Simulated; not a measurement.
Level of theory: DFT PBE, scalar-relativistic, plane waves, PAW. Settings: cutoff 420 eV, Γ-centred meshes spaced at most about 0.3 Å⁻¹, and about 0.25 Å⁻¹ or finer for metals (2π included), Gaussian smearing. No spin polarisation.

These are static total energies at zero pressure.

Two relaxed structures of Ti₃Si₄Ni:

A.

Space group P4mm (No. 99). a = 4.667 Å, b = 4.667 Å, c = 5.215 Å, α = 90.00°, β = 90.00°, γ = 90.00°
```json
{"atom": "Ti", "site": "2c", "symmetry": "2mm.", "x": "0.0000", "y": "0.5000", "z": "0.3661"}
{"atom": "Ti", "site": "1a", "symmetry": "4mm", "x": "0.0000", "y": "0.0000", "z": "0.6224"}
{"atom": "Si", "site": "2c", "symmetry": "2mm.", "x": "0.0000", "y": "0.5000", "z": "0.8686"}
{"atom": "Si", "site": "1a", "symmetry": "4mm", "x": "0.0000", "y": "0.0000", "z": "0.1175"}
{"atom": "Si", "site": "1b", "symmetry": "4mm", "x": "0.5000", "y": "0.5000", "z": "0.1349"}
{"atom": "Ni", "site": "1b", "symmetry": "4mm", "x": "0.5000", "y": "0.5000", "z": "0.6557"}
```

B.

Space group Pmm2 (No. 25). a = 3.643 Å, b = 6.834 Å, c = 4.597 Å, α = 90.00°, β = 90.00°, γ = 90.00°
```
atom  site  symmetry       x       y       z
  Ti    1b       mm2  0.0000  0.5000  0.1313
  Ti    1c       mm2  0.5000  0.0000  0.4899
  Ti    1a       mm2  0.0000  0.0000  0.0000
  Si    2g       m..  0.0000  0.7246  0.6021
  Si    2h       m..  0.5000  0.2539  0.9849
  Ni    1d       mm2  0.5000  0.5000  0.6108
```

Problem. Which is lower in energy, and by how much?

Solution. B is lower, by 89 meV/atom. A has space group P4mm (No. 99), 14.2 Å³/atom and no gap on its mesh; B has space group Pmm2 (No. 25), 14.3 Å³/atom and no gap. Counting Si atoms around Ni and Ti (those within 1.25 times the shortest such distance or 1.15 times the sum of covalent radii, 1.27 where that leaves under three; a slash parts the counts of unlike sites), A has Ti 6, Ni 6 and B has Ti 6/8, Ni 6. B holds Si–Si chains (shortest 2.54 Å); in A the shortest Si–Si distance is 2.67 Å, near bonding range too. Both come from invented guesses. The lowest form computed isn't among them: it has space group P1 (No. 1), 14.1 Å³/atom and lies 84 meV/atom below the best shown.

Cells relaxed within their symmetry can be saddle points. Some structure types and database cells were kept out of the candidates from the start, so a known form may be missing.
